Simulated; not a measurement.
## What a change of settings does: MoPt2

First run: DFT, PBE, PAW with the program's default frozen-core files, scalar-relativistic.

Command: `dft run input.yaml --threads 1 --pin off --max-ram 3072MiB --backend cpu --events-out ev --progress --plain --runs-dir out` It took 49 s on 1 thread of Arm Neoverse V1 (shared host), peak memory 0.66 GiB.

```yaml
crystal:
  lattice:
    - [-1.1516581656, 1.658452194, 3.480206368]
    - [1.1516581656, -1.658452194, 3.480206368]
    - [1.1516581656, 1.658452194, -3.480206368]
  atoms:
    - { symbol: Mo, position: [0.0, 0.0, 0.0] }
    - { symbol: Pt, position: [0.6648871686, 0.6648871686, 0.0] }
    - { symbol: Pt, position: [0.3351128314, 0.3351128314, 0.0] }
kpoints:
  mp_grid: { grid: [16, 16, 16] }
  band_path:
    path:
      - [0.0, 0.0, 0.0]
      - [0.5, 0.5, -0.5]
      - [0.2773764541, 0.7226235459, -0.2773764541]
      - [-0.2773764541, 0.2773764541, 0.2773764541]
      - [0.0, 0.0, 0.0]
      - [0.3067722267, -0.3067722267, 0.3067722267]
      - [0.6932277733, 0.3067722267, -0.3067722267]
      - [0.5, 0.5, -0.5]
      - [0.0, 0.0, 0.0]
    npoints: 6
scf:
  occupations: { method: fermi_dirac, width: 0.05 }
hamiltonian:
  xc: pbe
  pseudopotentials: { kind: paw }
output:
  forces: true
  stress: true
  eigenvalues: true
  efg: { contact_densities: true }
  populations: true
  write_density: true
  write_potential: true
  elf: true
  volumetric_format: npy
```

The base volume is that of a database entry, with shape and atoms relaxed on PAW files at held volume, so it needn't be at zero pressure; the structure needn't be the stable phase, at rest or compressed.

This run: volume at 0.6 of the series' base cell.

It converges in 7 SCF iterations at a pressure of 560.7 GPa, cutoff 420 eV.

The input is then changed:

```diff
 kpoints:
-  mp_grid: { grid: [16, 16, 16] }
+  mp_grid: { grid: [8, 8, 8] }
   band_path:
   pseudopotentials: { kind: paw }
+  dispersion: d3bj
 output:
   populations: true
-  write_density: true
-  write_potential: true
-  elf: true
-  volumetric_format: npy
```

Question: What does the second run give?

Answer: It converges in 7 SCF iterations at a pressure of 536.7 GPa, largest force 0.084 eV/Å, cutoff 420 eV. More than one line changes, and not each need have an effect. Some of the changed settings are coarser than converged work would use.
